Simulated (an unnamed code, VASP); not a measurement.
# Two plane-wave programs on Ge

```
CELL_PARAMETERS angstrom
-3.91918 3.91918 3.91918
3.91918 -3.91918 3.91918
3.91918 3.91918 -3.91918
ATOMIC_POSITIONS crystal
Ge 0.62500 0.25000 0.87500
Ge 0.87500 0.62500 0.25000
Ge 0.75000 0.62500 0.87500
Ge 0.25000 0.87500 0.62500
Ge 0.87500 0.75000 0.62500
Ge 0.62500 0.87500 0.75000
```

Alike in both runs: task relaxation of cell and atoms; functional PBE; k mesh 4 × 4 × 4; occupations gaussian, width 0.1 eV; no spin polarisation.

```csv
,VASP,unnamed code
version,VASP 6.6.1,unnamed code
potentials or method,"VASP PAW PBE potentials, release 64 (Ge_d)","scalar-relativistic, plane waves, PAW"
plane-wave cutoff (eV),600,420
valence electrons in the cell,84,84
```

|  | VASP | unnamed code | unnamed code less VASP |
| --- | --- | --- | --- |
| gap on the k mesh at the Fermi level, each at its own relaxed structure (eV) | none | none | - |
| relaxed volume (Å³/atom) | 47.40 | 47.47 | +0.070 |
| relaxed cell length with the largest relative difference (Å) | 7.176 | 7.179 | +0.0036 |
| energy change over the relaxation (meV/atom) | -108 | -108 | -0.4 |

A gap of «none» marks a metal or a gap that the smearing closes.

Caveats: the volume moved by over 15 % (VASP).

Time and hardware:

|  | VASP | unnamed code |
| --- | --- | --- |
| wall time | not given | 34 s |
| run on | 1 core | 1 thread |
| processor | Intel Xeon 6975P-C (Granite Rapids) | AMD EPYC 7R43 (Zen 3) |
| launch command | `mpirun -np 1 vasp_std > vasp.out` | `dft run input.yaml --threads 1 --pin off --max-ram 2560MiB --backend cpu --events-out ev --progress --plain --runs-dir out` |

Each time is that of a single run on a host shared with other jobs, which can slow it. The unnamed code's time covers its whole relaxation, of 6 steps. The unnamed code was a development build.
